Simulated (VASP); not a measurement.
# 2H-WS2 monolayer and its bilayer, part 2 of 5

What are the lattice, gap and band positions of 2H-WS2 monolayer, and what does a second sheet change?

VASP 6.6.1, plane waves and PAW; the level of theory is named at each step.

So far, gap on the k-mesh (eV): step 2 (relaxing the monolayer) 1.94.

## 4. Vacuum level and density of states

Level of this step: PBE with D3(BJ), no spin polarisation; plane waves and PAW (W, S) (VASP).

A static run writes the electrostatic potential without exchange and correlation (LVHAR), which is flat in the vacuum and gives the level to count from. The dipole correction cancels the field that unlike faces would set up across the vacuum.

File INCAR:

```
SYSTEM = WS2
PREC = Normal
ENCUT = 350
EDIFF = 1E-06
NELM = 120
ISMEAR = 0
SIGMA = 0.03
LREAL = .FALSE.
ALGO = Fast
GGA = PE
IVDW = 12
NBANDS = 15
LASPH = .TRUE.
LORBIT = 11
LWAVE = .FALSE.
LCHARG = .TRUE.
IDIPOL = 3
LDIPOL = .TRUE.
DIPOL = 0.5 0.5 0.5
LVHAR = .TRUE.
LVACPOTAV = .TRUE.
NEDOS = 1500
LELF = .TRUE.
```

File POSCAR:

```
WS2
1.0
    3.1525819104      0.0000000000      0.0000000000
   -1.5762909552      2.7302160219      0.0000000000
    0.0000000000      0.0000000000     22.0000000000
W S
1 2
Direct
    0.3333333333      0.6666666667      0.5000000000
    0.6666666667      0.3333333333      0.4283955868
    0.6666666667      0.3333333333      0.5716044132
```

File KPOINTS:

```
Automatic mesh
0
Gamma
12 12 1
0 0 0
```

File KPOINTS_OPT:

```
Line mode
14
Line-mode
Reciprocal
  0.00000000   0.00000000   0.00000000 GAMMA
  0.50000000   0.00000000   0.00000000 M

  0.50000000   0.00000000   0.00000000 M
  0.33333333   0.33333333   0.00000000 K

  0.33333333   0.33333333   0.00000000 K
  0.00000000   0.00000000   0.00000000 GAMMA
```

Potentials, in the order of the species: W and S (PBE family, release 64).

The run is started by

```bash
mpirun -np 4 vasp_std
```

The program printed:

```text
[banner, memory and clock lines left out]
running    4 mpi-ranks, on    1 nodes
 distrk:  each k-point on    4 cores,    1 groups
 distr:  one band on    1 cores,    4 groups

 POSCAR found type information on POSCAR W S
 POSCAR found :  2 types and       3 ions
 LDA part: xc-table for (Slater+PW92), standard interpolation
|                                                                             |
|           W    W    AA    RRRRR   N    N  II  N    N   GGGG   !!!           |
|           W    W   A  A   R    R  NN   N  II  NN   N  G    G  !!!           |
|           W    W  A    A  R    R  N N  N  II  N N  N  G       !!!           |
|           W WW W  AAAAAA  RRRRR   N  N N  II  N  N N  G  GGG   !            |
|           WW  WW  A    A  R   R   N   NN  II  N   NN  G    G                |
|           W    W  A    A  R    R  N    N  II  N    N   GGGG   !!!           |
|                                                                             |
|     The number of bands has been changed from the values supplied in        |
|     The orbitals not found in the WAVECAR file will be initialized with     |
|     random numbers, which is usually adequate. For correlated               |
|     calculations, however, you should redo the groundstate calculation.     |
|     I found NBANDS = 15. Now, NBANDS = 16.                                  |
|                                                                             |

 POSCAR, INCAR and KPOINTS ok, starting setup
 FFT: planning ... GRIDC
 FFT: planning ... GRID_SOFT
 FFT: planning ... GRID
 WAVECAR not read
 entering main loop
       N       E                     dE             d eps       ncg     rms          rms(c)
DAV:   1     0.108291156522E+03    0.10829E+03   -0.51680E+03   608   0.614E+02
DAV:   2    -0.127072261976E+02   -0.12100E+03   -0.11151E+03   912   0.154E+02
DAV:   3    -0.249232425152E+02   -0.12216E+02   -0.12092E+02   872   0.583E+01
DAV:   4    -0.251399582535E+02   -0.21672E+00   -0.21622E+00   760   0.943E+00
DAV:   5    -0.251453340745E+02   -0.53758E-02   -0.53750E-02   912   0.138E+00    0.286E+01
RMM:   6    -0.238901294943E+02    0.12552E+01   -0.27033E+00   679   0.832E+00    0.116E+01
RMM:   7    -0.237147226059E+02    0.17541E+00   -0.79814E-01   696   0.536E+00    0.694E+00
RMM:   8    -0.237210872379E+02   -0.63646E-02   -0.39515E-01   748   0.357E+00    0.171E+00
RMM:   9    -0.237101507161E+02    0.10937E-01   -0.55497E-02   720   0.212E+00    0.124E+00
RMM:  10    -0.237091685790E+02    0.98214E-03   -0.15029E-02   739   0.697E-01    0.106E+00
RMM:  11    -0.237091688979E+02   -0.31897E-06   -0.27981E-03   753   0.336E-01    0.469E-01
RMM:  12    -0.237091829384E+02   -0.14040E-04   -0.72875E-04   779   0.158E-01    0.376E-01
RMM:  13    -0.237091745599E+02    0.83785E-05   -0.21691E-04   747   0.875E-02    0.132E-01
RMM:  14    -0.237093084130E+02   -0.13385E-03   -0.84399E-05   720   0.587E-02    0.385E-02
RMM:  15    -0.237095313851E+02   -0.22297E-03   -0.75939E-05   800   0.425E-02    0.823E-02
RMM:  16    -0.237095445107E+02   -0.13126E-04   -0.93298E-06   766   0.180E-02    0.749E-02
RMM:  17    -0.237096240781E+02   -0.79567E-04   -0.68854E-06   702   0.128E-02    0.432E-02
RMM:  18    -0.237096773889E+02   -0.53311E-04   -0.51844E-06   703   0.105E-02    0.211E-02
RMM:  19    -0.237096932434E+02   -0.15854E-04   -0.77097E-07   554   0.566E-03    0.368E-03
RMM:  20    -0.237097070057E+02   -0.13762E-04   -0.14458E-06   617   0.583E-03    0.137E-03
RMM:  21    -0.237097084411E+02   -0.14354E-05   -0.21691E-07   478   0.360E-03    0.469E-03
RMM:  22    -0.237097089951E+02   -0.55398E-06   -0.30558E-08   335   0.140E-03
|                                                                             |
|           W    W    AA    RRRRR   N    N  II  N    N   GGGG   !!!           |
|           W    W   A  A   R    R  NN   N  II  NN   N  G    G  !!!           |
|           W    W  A    A  R    R  N N  N  II  N N  N  G       !!!           |
|           W WW W  AAAAAA  RRRRR   N  N N  II  N  N N  G  GGG   !            |
|           WW  WW  A    A  R   R   N   NN  II  N   NN  G    G                |
|           W    W  A    A  R    R  N    N  II  N    N   GGGG   !!!           |
|                                                                             |
|     Did not find any points to average over, which means that no vacuum     |
|     field-free region was found. Please increase the size of  your cell     |
|     in the dimension of the dipole correction to obtain accurate            |
|     workfunction values.                                                    |
|                                                                             |

   1 F= -.24644627E+02 E0= -.24644627E+02  d E =-.849177E-12
 Start KPOINTS_OPT (optional k-point list driver)
k-point batch [1-19\42]
       N       E                     dE             ncg
DAV:   1    -0.241237639991E+03   -0.65182E+04      608
DAV:   2    -0.244031452270E+04   -0.21991E+04      904
DAV:   3    -0.266228256884E+04   -0.22197E+03      856
DAV:   4    -0.266607036222E+04   -0.37878E+01      760
DAV:   5    -0.266615028046E+04   -0.79918E-01      880
DAV:   6    -0.266615257627E+04   -0.22958E-02      832
DAV:   7    -0.266615268700E+04   -0.11073E-03      904
DAV:   8    -0.266615269318E+04   -0.61791E-05      760
DAV:   9    -0.266615269349E+04   -0.31298E-06      688
[...]
k-point batch [39-42\42]
       N       E                     dE             ncg
DAV:   1     0.710900420370E+04   -0.20689E+03      128
DAV:   2     0.673021811340E+04   -0.37879E+03      168
DAV:   3     0.668304403091E+04   -0.47174E+02      192
DAV:   4     0.668181821236E+04   -0.12258E+01      144
DAV:   5     0.668178583341E+04   -0.32379E-01      200
DAV:   6     0.668178555654E+04   -0.27687E-03      176
DAV:   7     0.668178554822E+04   -0.83197E-05      208
DAV:   8     0.668178554813E+04   -0.90359E-07      144
```

It took 7.2 s on 4 MPI ranks of Intel Xeon 6975P-C (Granite Rapids), shared host; peak memory 0.56 GiB.

OUTCAR, selected parts (step 4):

```text
The static configuration has the point symmetry D_3h.

 Found     19 irreducible k-points:

   k-points           NKPTS =     19   k-points in BZ     NKDIM =     19   number of bands    NBANDS=     16

   NELECT =      18.0000    total number of electrons

 E-fermi :  -2.3181

 k-point     1 :       0.0000    0.0000    0.0000
  band No.  band energies     occupation
    ...
      5      -5.2631      2.00000
      6      -4.6577      2.00000
      7      -4.0040      2.00000
      8      -4.0040      2.00000
      9      -2.6175      2.00000
     10       0.5101      0.00000
     11       0.5101      0.00000
     12       0.6383      0.00000
     13       0.6383      0.00000
     14       2.5867      0.00000
    ...

 k-point     2 :       0.0833    0.0000    0.0000
  band No.  band energies     occupation
    ...
      5      -5.1466      2.00000
      6      -5.0215      2.00000
      7      -4.1905      2.00000
      8      -3.8514      2.00000
      9      -2.6650      2.00000
     10       0.3364      0.00000
     11       0.4050      0.00000
     12       0.5327      0.00000
     13       0.7254      0.00000
     14       2.8325      0.00000
    ...

 Edisp (eV)   -0.93492

  Total      -0.00149    -0.00149    -0.04604     0.00000    -0.00000     0.00000
  in kB      -0.01265    -0.01265    -0.38952     0.00000    -0.00000     0.00000
  external pressure =       -0.14 kB  Pullay stress =        0.00 kB

 POSITION                                       TOTAL-FORCE (eV/Angst)
 -----------------------------------------------------------------------------------
     -0.00000      1.82014     11.00000        -0.000000     -0.000000     -0.000000
      1.57629      0.91007      9.42470        -0.000000      0.000000     -0.008745
      1.57629      0.91007     12.57530         0.000000     -0.000000      0.008745
 -----------------------------------------------------------------------------------
    total drift:                                0.000004     -0.000002      0.000000

  FREE ENERGIE OF THE ION-ELECTRON SYSTEM (eV)
  ---------------------------------------------------
  free  energy   TOTEN  =       -24.6446273485 eV

  energy  without entropy=      -24.6446273485  energy(sigma->0) =      -24.64462735

 vacuum level on the upper side and lower side of the slab         3.207         3.207

[... 9 parts as in an earlier step ...]

[... 5 further parts left out ...]
```

This step gave:

- electronic cycles: 22
- Fermi energy: -2.318 eV
- least gap on mesh and path: 1.936 eV
- least direct gap on mesh and path: 1.936 eV
- vacuum levels: 3.207, 3.207 eV
- ionisation potentials of the upper and lower face: 5.657, 5.657 eV
- electron affinities of the upper and lower face: 3.722, 3.722 eV

Electronic bands along the path, in eV, zero at the valence-band top; v1 is the highest filled band, c1 the lowest empty one:

| point | v4 | v3 | v2 | v1 | c1 | c2 | c3 | c4 |
| --- | --- | --- | --- | --- | --- | --- | --- | --- |
| Γ | -2.21 | -1.55 | -1.55 | -0.17 | 2.96 | 2.96 | 3.09 | 3.09 |
| 0.54 of the way | -2.76 | -1.84 | -1.78 | -1.04 | 2.32 | 2.57 | 3.33 | 4.26 |
| M | -3.40 | -2.22 | -1.19 | -0.97 | 2.94 | 3.36 | 4.10 | 4.76 |
| 0.46 of the way | -3.48 | -2.65 | -2.22 | -0.47 | 2.68 | 3.60 | 3.88 | 4.79 |
| K | -3.93 | -3.31 | -2.46 | 0.00 | 1.94 | 3.27 | 4.08 | 5.68 |
| 0.46 of the way | -3.58 | -2.36 | -1.46 | -0.89 | 2.01 | 2.92 | 3.11 | 4.72 |
| Γ | -2.21 | -1.55 | -1.55 | -0.17 | 2.96 | 2.96 | 3.09 | 3.09 |

Of the projections kept (W, S), the largest for each band there; the rest of the weight can lie on other orbitals:

| point | v4 | v3 | v2 | v1 | c1 | c2 | c3 | c4 |
| --- | --- | --- | --- | --- | --- | --- | --- | --- |
| Γ | S 0.88 | W 0.60 | W 0.60 | W 0.81 | W 0.54 | W 0.54 | S 0.58 | S 0.58 |
| M | W 0.58 | S 0.72 | S 0.80 | W 0.73 | W 0.98 | W 0.91 | W 0.63 | W 0.61 |
| K | S 0.60 | S 0.77 | S 0.63 | W 0.82 | W 0.95 | W 0.78 | W 0.79 | W 0.71 |
| Γ | S 0.88 | W 0.60 | W 0.60 | W 0.81 | W 0.54 | W 0.54 | S 0.58 | S 0.58 |

Zero at the Fermi level. Table of planar average of the electrostatic potential by height:

| height (Å) | planar average of the electrostatic potential (eV) |
| --- | --- |
| 0 | 5.53 |
| 1 | 5.53 |
| 2 | 5.53 |
| 3 | 5.53 |
| 4 | 5.53 |
| 5 | 5.53 |
| 6 | 5.52 |
| 7 | 5.50 |
| 8 | 4.94 |
| 9 | -7.65 |
| 10 | -7.66 |
| 11 | -9.97 |
| 12 | -7.66 |
| 13 | -7.65 |
| 14 | 4.94 |
| 15 | 5.50 |
| 16 | 5.52 |
| 17 | 5.53 |
| 18 | 5.53 |
| 19 | 5.53 |
| 20 | 5.53 |
| 21 | 5.53 |

Density of states in the PAW spheres, an atom over height of the layer and energy from the Fermi level.

Values in states/eV, 22 rows by 3 columns, each cell a mean:
```
0.00 0.00 0.00
0.00 0.04 0.00
0.10 0.76 0.10
0.18 1.11 0.18
0.23 1.13 0.23
0.49 0.43 0.49
0.68 0.73 0.68
0.70 1.01 0.70
0.37 0.77 0.37
0.26 0.58 0.26
0.66 1.26 0.66
0.33 0.61 0.33
0.40 0.71 0.40
0.60 1.10 0.60
0.18 0.25 0.18
0.31 0.59 0.31
0.46 1.04 0.46
0.21 0.45 0.21
0.13 0.27 0.13
0.00 0.00 0.00
0.00 0.00 0.00
0.00 0.00 0.00
```
Columns: height of the layer (Å) from 9.4 to 12.6; rows upwards: energy from the Fermi level (eV) from -7.9 to 0.5.

ELF in the ca plane at fractional y = 0.333, with atoms of S within 0.2 Å of it. It is the smooth field of the valence electrons, not physical close to the nuclei.

Ten even steps from '0' (0.00) to '9' (0.94), each cell a mean:
```
00000000000000246898887423688898754100000000
00000000000000368998677523676799975100000000
00000000000003578998357523664599985100000000
00000000000000458998777523687799974000000000
00000000000000145788887422578888642100000000
00000000000000101234543222245432100000000000
00000000000000000001221121122210000000000000
00000000000000211345654222356654210000000000
```
Columns run along c (16.0 Å, from fractional 0.10 to 0.83 of the cell), rows up along a (3.2 Å). Atoms in or near the plane, at fractional coordinates: S at (0.43, 0.67), S at (0.57, 0.67).

Valence density in the ca plane at fractional y = 0.333, with atoms of S within 0.2 Å of it. It is the smooth field of the valence electrons, not physical close to the nuclei.

Ten even steps from '0' (0.0 e/Å³) to '9' (1.1 e/Å³), each cell a mean:
```
00000000000000000247874323478741000000000000
00000000000000001488796323697884100000000000
00000000000000001594187323781595100000000000
00000000000000001388896323698983100000000000
00000000000000000146764323467631000000000000
00000000000000000012222333222210000000000000
00000000000000000001122333221100000000000000
00000000000000000012333333333210000000000000
```
Columns run along c (16.0 Å, from fractional 0.10 to 0.83 of the cell), rows up along a (3.2 Å). Atoms in or near the plane, at fractional coordinates: S at (0.43, 0.67), S at (0.57, 0.67).

The map of layer states is cut here 0.5 eV above the Fermi level, so it leaves out the states above that.

The vacuum level lies 5.66 eV above the highest filled level at the upper face; both faces agree, as the slab has next to no dipole.

The program found no field-free point at its default tolerance, but its printed level agrees with the flat part of the planar average.

## 5. The slab in a field, field -0.1

A field across the slab, with the atoms held, gives the electronic response: the dipole changes linearly with the field, and the energy has a linear term from the slab's own dipole and a quadratic one from its polarisability.

Changes to INCAR since step 4:

```diff
@@ -15,3 +15,4 @@
 LWAVE = .FALSE.
-LCHARG = .TRUE.
+LCHARG = .FALSE.
+KPAR = 4
 IDIPOL = 3
@@ -19,5 +20,2 @@
 DIPOL = 0.5 0.5 0.5
-LVHAR = .TRUE.
-LVACPOTAV = .TRUE.
-NEDOS = 1500
-LELF = .TRUE.
+EFIELD = -0.1
```

POSCAR is that of step 4.

KPOINTS is that of step 4.

The run is started by

```bash
mpirun -np 4 vasp_std
```

The program printed:

```text
[... set-up lines as in an earlier step ...]
 entering main loop
       N       E                     dE             d eps       ncg     rms          rms(c)
DAV:   1     0.113421882996E+03    0.11342E+03   -0.52238E+03   570   0.651E+02
DAV:   2    -0.116970840544E+02   -0.12512E+03   -0.11648E+03   896   0.161E+02
DAV:   3    -0.248937647280E+02   -0.13197E+02   -0.13070E+02   815   0.634E+01
DAV:   4    -0.251470485421E+02   -0.25328E+00   -0.25247E+00   725   0.109E+01
DAV:   5    -0.251541956939E+02   -0.71472E-02   -0.71390E-02   832   0.172E+00    0.286E+01
RMM:   6    -0.238863581554E+02    0.12678E+01   -0.28257E+00   627   0.902E+00    0.115E+01
RMM:   7    -0.237118022435E+02    0.17456E+00   -0.84805E-01   637   0.586E+00    0.700E+00
RMM:   8    -0.237231400891E+02   -0.11338E-01   -0.43570E-01   682   0.392E+00    0.184E+00
RMM:   9    -0.237120138221E+02    0.11126E-01   -0.62970E-02   667   0.234E+00    0.119E+00
RMM:  10    -0.237102975148E+02    0.17163E-02   -0.16529E-02   682   0.781E-01    0.112E+00
RMM:  11    -0.237103241391E+02   -0.26624E-04   -0.30605E-03   694   0.374E-01    0.454E-01
RMM:  12    -0.237103772213E+02   -0.53082E-04   -0.84095E-04   730   0.176E-01    0.388E-01
RMM:  13    -0.237103865366E+02   -0.93152E-05   -0.24246E-04   708   0.959E-02    0.135E-01
RMM:  14    -0.237104917221E+02   -0.10519E-03   -0.74092E-05   707   0.542E-02    0.565E-02
RMM:  15    -0.237107508473E+02   -0.25913E-03   -0.62324E-05   731   0.405E-02    0.692E-02
RMM:  16    -0.237107616951E+02   -0.10848E-04   -0.10366E-05   694   0.181E-02    0.651E-02
RMM:  17    -0.237108481896E+02   -0.86495E-04   -0.76994E-06   639   0.134E-02    0.421E-02
RMM:  18    -0.237108923933E+02   -0.44204E-04   -0.37197E-06   604   0.911E-03    0.231E-02
RMM:  19    -0.237109011840E+02   -0.87907E-05   -0.61881E-07   445   0.493E-03    0.131E-02
RMM:  20    -0.237109230971E+02   -0.21913E-04   -0.18411E-06   554   0.662E-03    0.154E-03
RMM:  21    -0.237109245497E+02   -0.14525E-05   -0.23348E-07   417   0.382E-03    0.290E-03
RMM:  22    -0.237109254806E+02   -0.93089E-06   -0.51003E-08   311   0.172E-03
   1 F= -.24645844E+02 E0= -.24645844E+02  d E =-.707948E-21
```

The job ended after 4.6 s (4 MPI ranks; peak memory 0.67 GiB).

From OUTCAR (step 5):

```text
   NELECT =      18.0000    total number of electrons

 dipolmoment           0.000000      0.000000     -0.024304 electrons x Angstroem

 E-fermi :  -2.2602

 k-point     1 :       0.0000    0.0000    0.0000
  band No.  band energies     occupation
    ...
      5      -5.2635      2.00000
      6      -4.6583      2.00000
      7      -4.0044      2.00000
      8      -4.0044      2.00000
      9      -2.6179      2.00000
     10       0.5094      0.00000
     11       0.5094      0.00000
     12       0.6382      0.00000
     13       0.6382      0.00000
     14       2.4437      0.00000
    ...

 Edisp (eV)   -0.93492

  Total      -0.00049    -0.00049    -0.04783     0.00000     0.00000     0.00000
  in kB      -0.00417    -0.00417    -0.40473     0.00000     0.00000     0.00000
  external pressure =       -0.14 kB  Pullay stress =        0.00 kB

 POSITION                                       TOTAL-FORCE (eV/Angst)
 -----------------------------------------------------------------------------------
     -0.00000      1.82014     11.00000        -0.000000     -0.000000     -0.004844
      1.57629      0.91007      9.42470        -0.000000     -0.000000     -0.006378
      1.57629      0.91007     12.57530         0.000000      0.000000      0.011223
 -----------------------------------------------------------------------------------
    total drift:                                0.000004     -0.000003      0.000103

  FREE ENERGIE OF THE ION-ELECTRON SYSTEM (eV)
  ---------------------------------------------------
  free  energy   TOTEN  =       -24.6458438340 eV

  energy  without entropy=      -24.6458438340  energy(sigma->0) =      -24.64584383

 vacuum level on the upper side and lower side of the slab         3.832         2.245

[... 8 parts as in an earlier step ...]

[... 9 further parts left out ...]
```

This step gave:

| Property | Result |
| --- | --- |
| free energy (TOTEN) | -24.65 eV |
| Fermi energy | -2.260 eV |
| dipole moment | 0, 0, -0.02430 e·Å |

VASP counts the dipole in electrons times Å, so a positive number points the physical dipole along −c. A positive EFIELD is likewise a physical field along −c.

Energy at zero smearing: -24.64584 eV.

## 6. The slab in a field, field 0.1

Changes to INCAR since step 5:

```diff
@@ -20,2 +20,2 @@
 DIPOL = 0.5 0.5 0.5
-EFIELD = -0.1
+EFIELD = 0.1
```

POSCAR is that of step 5.

KPOINTS is that of step 5.

The run is started by

```bash
mpirun -np 4 vasp_std
```

The program printed:

```text
[... set-up lines as in an earlier step ...]
 entering main loop
       N       E                     dE             d eps       ncg     rms          rms(c)
DAV:   1     0.113542331530E+03    0.11354E+03   -0.52209E+03   570   0.651E+02
DAV:   2    -0.118728872860E+02   -0.12542E+03   -0.11569E+03   899   0.161E+02
DAV:   3    -0.248798664048E+02   -0.13007E+02   -0.12852E+02   801   0.636E+01
DAV:   4    -0.251477003820E+02   -0.26783E+00   -0.26655E+00   756   0.110E+01
[...]
RMM:  20    -0.237109229484E+02   -0.22330E-04   -0.18134E-06   552   0.659E-03    0.181E-03
RMM:  21    -0.237109245302E+02   -0.15818E-05   -0.23323E-07   420   0.381E-03    0.277E-03
RMM:  22    -0.237109254931E+02   -0.96298E-06   -0.52273E-08   316   0.172E-03
   1 F= -.24645844E+02 E0= -.24645844E+02  d E =-.771238E-21
```

Wall time 4.6 s (4 MPI ranks); peak memory 0.66 GiB.

Parts of OUTCAR (step 6):

```text
 Edisp (eV)   -0.93492

  Total      -0.00047    -0.00047    -0.04780     0.00000     0.00000     0.00000
  in kB      -0.00396    -0.00396    -0.40444     0.00000     0.00000     0.00000
  external pressure =       -0.14 kB  Pullay stress =        0.00 kB

 POSITION                                       TOTAL-FORCE (eV/Angst)
 -----------------------------------------------------------------------------------
     -0.00000      1.82014     11.00000         0.000000     -0.000000      0.004844
      1.57629      0.91007      9.42470        -0.000000      0.000000     -0.011225
      1.57629      0.91007     12.57530        -0.000000      0.000000      0.006381
 -----------------------------------------------------------------------------------
    total drift:                                0.000004     -0.000002     -0.000104

  FREE ENERGIE OF THE ION-ELECTRON SYSTEM (eV)
  ---------------------------------------------------
  free  energy   TOTEN  =       -24.6458438466 eV

  energy  without entropy=      -24.6458438466  energy(sigma->0) =      -24.64584385

[... 2 parts as in an earlier step ...]

[... 1 further part left out ...]
[key lines of the parts left out:]
E-fermi :  -2.2604
```

Numbers from this step:

- dipole moment: 0, 0, 0.02430 e·Å

Energy at zero smearing: -24.64584 eV.

(Part 2 of 5 ends here.)

[Lines on the potential files, build, host, timing and source positions are cut from VASP's logs without a mark.]

[Logs are printed without paths, hosts, clocks, repeated set-up lines and the standing remarks that a program may print on its own settings, such as how far it seeks lower states.]

[Hosts, paths, dates, database ids (printed as entryN), source tags and the programs' standing remarks are cut or masked in the printed files.]

[Runs that stopped without an error message from VASP are left out.]

[In band tables of VASP the shares of atoms and orbitals are scaled to a sum of 1 inside the atoms' spheres.]
